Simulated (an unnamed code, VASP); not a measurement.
# Cross-check of Ca2Si between VASP and the unnamed code, part 2 of 2

One calculation is typed for both programs; each brings its own data sets. How far apart do they land? The cell is generated by rule, not measured, and may not be a known phase. The cell is taken from a series of runs on this material, whose earlier steps may have relaxed, scaled, displaced or heated it; both programs get it as it stands.

VASP 6.6.1 and the unnamed code.

So far: Set-up; VASP: relaxation of cell and atoms, PBEsol, pair 1.

**3. The unnamed code: relaxation of cell and atoms, PBEsol, pair 1**

Level of this step: the unnamed code beside VASP: Kohn-Sham DFT, plane waves, PBEsol (unnamed code).

The unnamed code runs on its default PAW (the set named soft_2) files.

The same cell, functional, mesh and smearing now go to the unnamed code, which takes its cutoff from its data sets.

Contents of input.yaml:

```yaml
crystal:
  lattice:
    - [6.3588376723, 0.0, 0.0]
    - [0.0, 6.3588376723, 0.0]
    - [0.0, 0.0, 6.3588376723]
  atoms:
    - { symbol: Si, position: [0.0, 0.0, 0.0] }
    - { symbol: Si, position: [0.5, 0.5, 0.5] }
    - { symbol: Ca, position: [0.25, 0.25, 0.25] }
    - { symbol: Ca, position: [0.75, 0.75, 0.25] }
    - { symbol: Ca, position: [0.75, 0.25, 0.75] }
    - { symbol: Ca, position: [0.25, 0.75, 0.75] }
kpoints:
  mp_grid: { grid: [6, 6, 6] }
hamiltonian:
  xc: pbesol
scf:
  occupations: { method: gaussian, width: 0.1 }
output:
  forces: true
  stress: true
  eigenvalues: true
relax:
  adjacent_minimum: "off"
  f_tol: 0.005
  max_steps: 80
  cell: { stress_tol: 0.05 }
```

Launch:

```console
dft run input.yaml --threads 8 --pin off --max-ram 14336MiB --backend cpu --events-out ev --progress --plain --runs-dir out
```

Numbers of over 12 decimals in the logs are rounded to 6 here.

What it wrote:

```text
Engine: dft, aarch64-unknown-linux-gnu
Pseudopotentials: kind: paw
Pseudopotential: Si, paw, valence charge 4, recommended cutoff 420 eV (normal), Si.paw
Pseudopotential: Ca, paw, valence charge 10, recommended cutoff 420 eV (normal), Ca.paw
Functional definition: PBEsol
  exchange = pbesol_x
  correlation = pbesol_c
Crystal: 6 atoms, lattice volume = 257.118 Å³
Basis set: ecut = 420 eV, 4945 PW (Γ), exchange–correlation on 90×90×90 points (8 copies of the dense FFT grid, shifted against one another)
Bands: 30, of which v1, the nominal top of the filled ones, is band 24 counted from 1 (23 counted from 0)
Symmetry: 48 space group operations
Space group: Pn-3m (ITA 224), of the structure as read, at distance tolerance 6.4e-5 Å
k-points: 20 of 216
Non-local potential: Si, projectors of the file, l = 0: 2, l = 1: 2, l = 2: 2
Non-local potential: Ca, projectors of the file, l = 0: 3, l = 1: 2, l = 2: 2
PAW form: soft (Blöchl's): semilocal exchange-correlation on the pseudo side does not see the compensation charge
PAW frozen core: Si, regenerated for the run's functional, and the local potential with it (the file was generated under x = pbe(κ = 0.804, μ = 0.219515), c = pbe(β = 0.066725))
PAW frozen core: Ca, regenerated for the run's functional, and the local potential with it (the file was generated under x = pbe(κ = 0.804, μ = 0.219515), c = pbe(β = 0.066725))
PAW one-centre angular grid: Si, 110 points (default); XC on 64 Gauss nodes
PAW one-centre angular grid: Ca, 110 points (default); XC on 64 Gauss nodes
Initial density: superposition of atomic densities (neutral atoms: chi_scale 0, normalization atom), corrected by the library's trained network
Initial wavefunctions: pseudopotential atomic-orbital guess
Functional: x = pbesol(κ = 0.804, μ = 0.123457), c = pbesol(β = 0.046)
SCF iter   1: F=—  HF=-8416.169402 eV  |F-HF|=—  |Δ(HF+E_count)|=         —  Δρ=2.28e-3  dr2=8.55e-3  ethr=1.77e-3  ⟨swp⟩=10.9  Hψ=3323  notcnv=0
preconditioner: auto → Kerker (q_TF=auto, 2.063 Å⁻¹)  [metal: Δε(μ)=0.036 eV  Ē_g=3.589 eV  σ=0.100 eV  W_gap=0.20  n_scr=32 (ndim 8)  ℏωp=9.3 eV  f_vac=0.000  D(μ)=2.74/eV (n_scr^D=6)]
SCF iter   2: F=—  HF=-8416.170361 eV  |F-HF|=—  |Δ(HF+E_count)|=   9.59e-4  Δρ=1.16e-3  dr2=2.14e-3  ethr=1.78e-5  ⟨swp⟩=3.0  Hψ=1298  notcnv=0
SCF iter   3: F=—  HF=-8416.171397 eV  |F-HF|=—  |Δ(HF+E_count)|=   1.04e-3  Δρ=2.55e-4  dr2=1.97e-4  ethr=4.46e-6  ⟨swp⟩=2.0  Hψ=1065  notcnv=0
SCF iter   4: F=—  HF=-8416.171553 eV  |F-HF|=—  |Δ(HF+E_count)|=   1.56e-4  Δρ=7.69e-5  dr2=3.98e-5  ethr=4.11e-7  ⟨swp⟩=2.0  Hψ=704  notcnv=0
SCF iter   5: F=—  HF=-8416.171484 eV  |F-HF|=—  |Δ(HF+E_count)|=   6.90e-5  Δρ=3.13e-5  dr2=6.27e-6  ethr=8.30e-8  ⟨swp⟩=2.0  Hψ=647  notcnv=0
SCF iter   6: F=—  HF=-8416.171483 eV  |F-HF|=—  |Δ(HF+E_count)|=   8.78e-7  Δρ=8.31e-6  dr2=3.26e-7  ethr=1.31e-8  ⟨swp⟩=2.0  Hψ=676  notcnv=0
SCF iter   7: F=-8416.171483 eV  HF=-8416.171483 eV  |F-HF|=8.69e-10  |Δ(HF+E_count)|=   3.42e-8  Δρ=1.35e-6  dr2=7.00e-9  ethr=2.08e-10  ⟨swp⟩=10.7  Hψ=2763  notcnv=0
SCF 1 converged in 7 iterations: F = -8416.171483 eV  dr2 = 7.00e-9
  greatest PAW one-centre occupation: 0.996 electrons in one spin orbital (limit 2), on the Ca atom at site 2 (counted from 0), in its partial waves of l = 0
relax step   1: F+E_penalty+E_count = -8416.17148295 eV  Δ(F+E_penalty+E_count) = +0.000e0 eV  max|allowed force component| = 1.156e-18 eV/Å  Δτ_max = 0.0000 Å  P = +0.030 GPa  Ω = 257.118 Å³  (7 SCF iters, dr2 threshold 1.00e-7 eV, accepted)
Initial density: handed on by an earlier stage of this run
Initial wavefunctions: pseudopotential atomic-orbital guess (no wavefunctions were taken with the density)
iter 1 solved again at ethr=5.42e-7 eV; its pass at ethr=3.10e-3 eV (dr2=2.60e-4 eV) is discarded
SCF iter   1: F=—  HF=-8416.171565 eV  |F-HF|=—  |Δ(HF+E_count)|=         —  Δρ=2.06e-6  dr2=1.57e-8  ethr=5.42e-7  ⟨swp⟩=3.6  Hψ=4824  notcnv=0
eigensolver tolerance schedule: the retry pair's looser diagonalisation over-reported the residual by 16518.47 of it (diagonalisation noise at an unbounded share of the residual, at the tolerance the schedule requests for it); recorded, not acted on — ethr = c·dr2/N_el stays at c = 1.0e-1
preconditioner: auto → Kerker (q_TF=auto, 2.063 Å⁻¹)  [metal: Δε(μ)=0.037 eV  Ē_g=3.586 eV  σ=0.100 eV  W_gap=0.21  n_scr=32 (ndim 8)  ℏωp=9.3 eV  f_vac=0.000  D(μ)=2.71/eV (n_scr^D=6)]
SCF iter   2: F=—  HF=-8416.171483 eV  |F-HF|=—  |Δ(HF+E_count)|=   8.24e-5  Δρ=1.02e-6  dr2=3.67e-9  ethr=3.28e-11  ⟨swp⟩=3.8  Hψ=1315  notcnv=0
SCF iter   3: F=—  HF=-8416.171483 eV  |F-HF|=—  |Δ(HF+E_count)|=  4.91e-10  Δρ=6.26e-7  dr2=1.67e-9  ethr=7.65e-12  ⟨swp⟩=1.0  Hψ=600  notcnv=0
SCF iter   4: F=—  HF=-8416.171483 eV  |F-HF|=—  |Δ(HF+E_count)|=  3.84e-10  Δρ=2.04e-7  dr2=1.57e-10  ethr=3.48e-12  ⟨swp⟩=2.0  Hψ=707  notcnv=0
SCF iter   5: F=-8416.171483 eV  HF=-8416.171483 eV  |F-HF|=7.28e-12  |Δ(HF+E_count)|=  9.09e-12  Δρ=8.15e-8  dr2=1.63e-11  ethr=1.00e-12  ⟨swp⟩=7.5  Hψ=2392  notcnv=0
SCF 2 converged in 5 iterations: F = -8416.171483 eV  dr2 = 1.63e-11
  greatest PAW one-centre occupation: 0.996 electrons in one spin orbital (limit 2), on the Ca atom at site 5 (counted from 0), in its partial waves of l = 0
relax step   2: F+E_penalty+E_count = -8416.17148295 eV  Δ(F+E_penalty+E_count) = -8.113e-10 eV  max|allowed force component| = 1.349e-18 eV/Å  Δτ_max = 0.0000 Å  P = +0.030 GPa  Ω = 257.118 Å³  stress off target by 2.95e-2 GPa  SCF on the basis re-selected at this cell (its energy is not comparable with the rows above)  (5 SCF iters)
basis re-selected at this cell: Δ(F+E_penalty+E_count) = -8.113e-10 eV, ΔP = +0.000 GPa vs the last step (what re-selecting the basis moved, of the pressure what is left beyond the Pulay correction that the steps carried, after the strain that the cell walked since its last selection, with what the two solves' SCF thresholds leave and, on support functions, any second-order correction that the steps lacked; it is no  [...]
SCF converged after 5 iterations
Free energy (F): -8416.171483 eV
Harris-Foulkes:  -8416.171483 eV  (|F-HF|=7.28e-12)
Internal energy: -8416.157948 eV  (E = F + TS)
E sigma→0 (E₀):  -8416.164716 eV
Entropy (-TS):   -0.013535 eV (-2.256 meV/atom)
Fermi energy:    3.437966 eV
--- Per-component energies (eV) ---
  E_band       = -755.284491
  E_kinetic    = 1181.013653
  E_local      = -3913.216071  (includes V_loc(G=0)·N_el)
  E_nonlocal   = 312.223345
  E_hartree    = 1346.677079
  E_xc         = -645.378514
  E_vxc        = -765.059343  (∫ρ·V_xc dr)
  E_paw        = -4344.386859  (= ΣΔE_a)
  E_vpaw       = -263.600049  (= ΣTr[D̂ρ^β])
  E_aug_tail   = -0.000010  (compensation charges beyond the density's cutoff)
  E_ewald      = -2353.628870
  E_core_change = 0.538299  (= ΣΔE_core)
  E_smearing   = -0.013535  (= −TS)
  E_closure    = -0.000000  (closes the sum)
  Σ components = -8416.171483   (vs F -8416.171483, Δ=0.00e0)
--- Forces (eV/Å), atoms counted from 1 ---
  atom   1  Si     0.00000000     0.00000000    -0.00000000
  atom   2  Si     0.00000000     0.00000000     0.00000000
  atom   3  Ca    -0.00000000     0.00000000    -0.00000000
  atom   4  Ca    -0.00000000     0.00000000    -0.00000000
  atom   5  Ca    -0.00000000     0.00000000    -0.00000000
  atom   6  Ca    -0.00000000     0.00000000    -0.00000000
  max |Σ_I F_I| component: 2.31e-18 eV/Å
--- Stress (GPa, compression-positive) ---
        0.029545       0.000000       0.000000
       -0.000000       0.029545       0.000000
        0.000000       0.000000       0.029545
  P = ⅓ Tr σ = 0.0295 GPa (0.295 kbar)
--- Band table (eV; the first three rows and the last of 20) ---
  k-point 0: bands = [... 20 lower, 1.6956, 2.2405, 3.6566, 3.6566, 3.6566, 4.0944, 4.0944, 4.4173, ... 2 higher]
  k-point 1: bands = [... 20 lower, 1.7846, 2.1638, 3.4153, 3.4153, 3.5840, 4.1086, 4.1257, 4.3871, ... 2 higher]
  k-point 2: bands = [... 20 lower, 2.0412, 2.0412, 2.9404, 2.9404, 3.6215, 4.0518, 4.1523, 4.3118, ... 2 higher]
  k-point 19: bands = [... 20 lower, 1.6280, 2.2465, 2.2465, 2.2465, 4.2156, 4.2156, 4.2156, 5.3072, ... 2 higher]
--- Relaxed structure (1 steps of the walk, 1 accepted, 1 SCFs on fresh bases) ---
  F+E_penalty+E_count = -8416.17148295 eV   max|allowed force component| = 1.349e-18 eV/Å   (the final SCF, on the basis selected at the relaxed cell)
  cell:  # Å, volume = 257.1184 Å³
    - [6.3588376723, 0.0, 0.0]
    - [0.0, 6.3588376723, 0.0]
    - [0.0, 0.0, 6.3588376723]
  atoms:
    - { symbol: Si, position: [0.0, 0.0, 0.0] }
    - { symbol: Si, position: [0.500000, 0.500000, 0.500000] }
    - { symbol: Ca, position: [0.250000, 0.250000, 0.250000] }
    - { symbol: Ca, position: [0.750000, 0.750000, 0.250000] }
    - { symbol: Ca, position: [0.750000, 0.250000, 0.750000] }
    - { symbol: Ca, position: [0.250000, 0.750000, 0.750000] }
```

Wall time 3 s (8 threads of Arm Neoverse V2, shared host).

In the SCF lines HF is the Harris–Foulkes energy and dr2 the Hartree energy of the density residual, in eV; the loop may stop once dr2 is under the threshold and the program's other checks hold. Hψ counts applications of the Hamiltonian.

**4. Side by side**

Known differences besides the potentials themselves: the cutoff is 420 eV in the unnamed code and 500 eV in VASP; the unnamed code makes its cores anew for this functional, VASP keeps those of its PBE data sets; the unnamed code adds a Pulay correction to the stress that steers its cell, VASP none. Total energies have different zeros and are not compared.

Compared:

```csv
quantity,unnamed code,VASP,difference
volume (Å³),257.12,257.83,-0.28 %
"edge a after relaxation, in the typed setting (Å)",6.359,6.365,-0.09 %
```

**5. The unnamed code: relaxation of cell and atoms, PBEsol, pair 2**

The relaxed volume is the usual yardstick between codes: in a stiff, nearly cubic crystal its relative difference is about their pressure difference at one cell divided by the bulk modulus. Its start cell is another than that of the pair before, and may be another structure of the material.

The cell is taken from a series of runs on this material, whose earlier steps may have relaxed, scaled, displaced or heated it; both programs get it as it stands.

Contents of input.yaml:

```yaml
crystal:
  lattice:
    - [3.7612716884, 2.1715712218, 3.7216651137]
    - [-3.7612716884, 2.1715712218, 3.7216651137]
    - [0.0, -4.3431424436, 3.7216651137]
  atoms:
    - { symbol: Si, position: [0.9543645435, 0.9543645435, 0.9543645435] }
    - { symbol: Si, position: [0.3515924483, 0.3515924483, 0.3515924483] }
    - { symbol: Ca, position: [0.3025413777, 0.8478994067, 0.3025413777] }
    - { symbol: Ca, position: [0.7084723839, 0.7084723839, 0.7084723839] }
    - { symbol: Ca, position: [0.8478994067, 0.3025413777, 0.3025413777] }
    - { symbol: Ca, position: [0.3025413777, 0.3025413777, 0.8478994067] }
kpoints:
  mp_grid: { grid: [6, 6, 6] }
hamiltonian:
  xc: pbesol
scf:
  occupations: { method: methfessel_paxton, width: 0.15 }
output:
  forces: true
  stress: true
  eigenvalues: true
relax:
  adjacent_minimum: "off"
  f_tol: 0.001
  max_steps: 60
  cell: { stress_tol: 0.01 }
```

What it wrote:

```text
[...]
Crystal: 6 atoms, lattice volume = 182.388 Å³
Basis set: ecut = 420 eV, 3571 PW (Γ), exchange–correlation on 80×80×80 points (8 copies of the dense FFT grid, shifted against one another)
Bands: 30, of which v1, the nominal top of the filled ones, is band 24 counted from 1 (23 counted from 0)
Symmetry: 6 space group operations
[...]
k-points: 32 of 216 (time reversal used)
[...]
- [-3.761272, 2.171571, 3.7216651137]
    - [0.0, -4.343142, 3.7216651137]
  atoms:
    - { symbol: Si, position: [0.9543645435, 0.9543645435, 0.9543645435] }
    - { symbol: Si, position: [0.3515924483, 0.3515924483, 0.3515924483] }
    - { symbol: Ca, position: [0.302541, 0.847899, 0.302541] }
    - { symbol: Ca, position: [0.708472, 0.708472, 0.708472] }
    - { symbol: Ca, position: [0.847899, 0.302541, 0.302541] }
    - { symbol: Ca, position: [0.302541, 0.302541, 0.847899] }
[key lines of the parts left out:]
SCF converged after 6 iterations
Free energy (F): -8418.583824 eV
Fermi energy:    5.641781 eV
P = ⅓ Tr σ = -0.0018 GPa (-0.018 kbar)
```

The job ended after 5.1 s (8 threads of Arm Neoverse V2, shared host).

**6. VASP: relaxation of cell and atoms, PBEsol, pair 2**

The same cell, functional, mesh and smearing now go to VASP, with its own data sets.

Contents of INCAR:

```
SYSTEM = Ca2Si
PREC = Accurate
ENCUT = 500
EDIFF = 1E-07
NELM = 120
ISMEAR = 1
SIGMA = 0.15
LREAL = .FALSE.
ALGO = Normal
GGA = PS
NBANDS = 30
LORBIT = 11
LWAVE = .FALSE.
LCHARG = .FALSE.
ISIF = 3
IBRION = 2
NSW = 80
EDIFFG = -0.005
LASPH = .TRUE.
GGA_COMPAT = .FALSE.
NELMIN = 4
KPAR = 2
```

Contents of POSCAR:

```
Ca2Si
1.0
    3.7612720000      2.1715710000      3.7216650000
   -3.7612720000      2.1715710000      3.7216650000
    0.0000000000     -4.3431420000      3.7216650000
Si Ca
2 4
Direct
    0.9543646011      0.9543646011      0.9543646011
    0.3515924548      0.3515924548      0.3515924548
    0.3025413607      0.8478994787      0.3025413607
    0.7084724176      0.7084724176      0.7084724176
    0.8478994787      0.3025413607      0.3025413607
    0.3025413607      0.3025413607      0.8478994787
```

Contents of KPOINTS:

```
Automatic mesh
0
Gamma
6 6 6
0 0 0
```

Potentials, in the order of the species: Si and Ca_sv (PBE family, release 64).

Launch:

```console
mpirun -np 2 vasp_std
```

What it wrote:

```text
[banner, memory and clock lines left out]
running    2 mpi-ranks, on    1 nodes
[...]
[... a notice as in an earlier step ...]

 LDA part: xc-table for (Slater+PW92), standard interpolation
 POSCAR, INCAR and KPOINTS ok, starting setup
[...]
entering main loop
       N       E                     dE             d eps       ncg     rms          rms(c)
DAV:   1     0.429033109913E+03    0.42903E+03   -0.22301E+04  1920   0.141E+03
DAV:   2     0.105246255018E+02   -0.41851E+03   -0.41047E+03  1976   0.417E+02
DAV:   3    -0.197117956890E+02   -0.30236E+02   -0.29246E+02  3096   0.813E+01
DAV:   4    -0.222497901196E+02   -0.25380E+01   -0.25184E+01  3048   0.219E+01
[...]
DAV:  15    -0.206767407059E+02    0.44731E-06   -0.11301E-06  2560   0.503E-03    0.121E-03
DAV:  16    -0.206767408827E+02   -0.17682E-06   -0.13576E-07  1658   0.229E-03    0.249E-04
DAV:  17    -0.206767408572E+02    0.25439E-07   -0.30132E-08  1440   0.910E-04
   1 F= -.20676741E+02 E0= -.20678683E+02  d E =-.206767E+02
[...]
N       E                     dE             d eps       ncg     rms          rms(c)
DAV:   1    -0.206777483440E+02   -0.10075E-02   -0.35425E-02  2070   0.155E+00    0.174E-01
DAV:   2    -0.206771485518E+02    0.59979E-03   -0.34005E-03  2618   0.396E-01    0.123E-01
DAV:   3    -0.206768629538E+02    0.28560E-03   -0.26306E-03  3130   0.330E-01    0.558E-02
DAV:   4    -0.206768248023E+02    0.38152E-04   -0.35926E-04  2550   0.122E-01    0.221E-02
[...]
DAV:   8    -0.206768307829E+02    0.47031E-06   -0.92009E-08  1442   0.266E-03    0.730E-04
DAV:   9    -0.206768305324E+02    0.25053E-06   -0.44925E-08  1308   0.136E-03    0.135E-04
DAV:  10    -0.206768305176E+02    0.14750E-07   -0.12281E-08  1176   0.676E-04
   2 F= -.20676831E+02 E0= -.20678780E+02  d E =-.896604E-04
 trial-energy change:   -0.000090  1 .order   -0.000090   -0.000194    0.000013
 step:   0.9353(harm=  0.9365)  dis= 0.00027  next Energy=   -20.676831 (dE=-0.901E-04)
 reached required accuracy - stopping structural energy minimisation
```

Parts of OUTCAR (step 6):

```text
  Total       -0.0030580     -0.0030580     -0.0109464      0.0000000      0.0000000      0.0000000
  in kB       -0.0268106     -0.0268106     -0.0959711      0.0000000      0.0000000      0.0000000
  external PRESSURE =      -0.0498641 kB  Pullay stress =       0.0000000 kB

 POSITION                                       TOTAL-FORCE (eV/Angst)
 -----------------------------------------------------------------------------------
      0.00000      0.00000     10.66601        -0.000000      0.000000     -0.004806
      0.00000      0.00000      3.92940        -0.000000      0.000000     -0.002554
     -2.05211      1.18479      5.41325         0.000637     -0.000368      0.001345
      0.00000      0.00000      7.91751        -0.000000     -0.000000      0.003323
      2.05211      1.18479      5.41325        -0.000637     -0.000368      0.001345
      0.00000     -2.36958      5.41325        -0.000000      0.000736      0.001345
 -----------------------------------------------------------------------------------
    total drift:                                0.000000     -0.000002      0.000219

  FREE ENERGIE OF THE ION-ELECTRON SYSTEM (eV)
  ---------------------------------------------------
  free  energy   TOTEN  =       -20.6768305176 eV

  energy  without entropy=      -20.6826783159  energy(sigma->0) =      -20.67877978

[... 1 part as in an earlier step ...]

[... 3 further parts left out ...]
[key lines of the parts left out:]
E-fermi :   2.7910
```

The run keeps the 6 symmetry operations of its start, so it cannot find a distortion of lower symmetry.

**7. Differences**

Compared:

```csv
quantity,unnamed code,VASP,difference
volume (Å³),182.39,182.74,-0.19 %
"edge a after relaxation, in the typed setting (Å)",5.720,5.724,-0.07 %
```

**8. Summary of results**

```json
{
  "difference in volume (relaxation of cell and atoms, PBEsol, pair 1)": "-0.28 %",
  "difference in volume (relaxation of cell and atoms, PBEsol, pair 2)": "-0.19 %"
}
```

The difference in volume is -0.28 % (relaxation of cell and atoms, PBEsol, pair 1), within the 1.2 % picked in this series as the mark of a large difference, as far as the stopping tolerances let one tell. How closely two codes agree says nothing of how well the functional describes the real material.

[Lines on the potential files, build, host, timing and source positions are cut from VASP's logs without a mark.]

[Logs are printed without paths, hosts, clocks, repeated set-up lines and the standing remarks that a program may print on its own settings, such as how far it seeks lower states.]

[Hosts, paths, dates, database ids (printed as entryN), source tags and the programs' standing remarks are cut or masked in the printed files.]

[VASP runs that did not converge can be left out without a line of their own.]
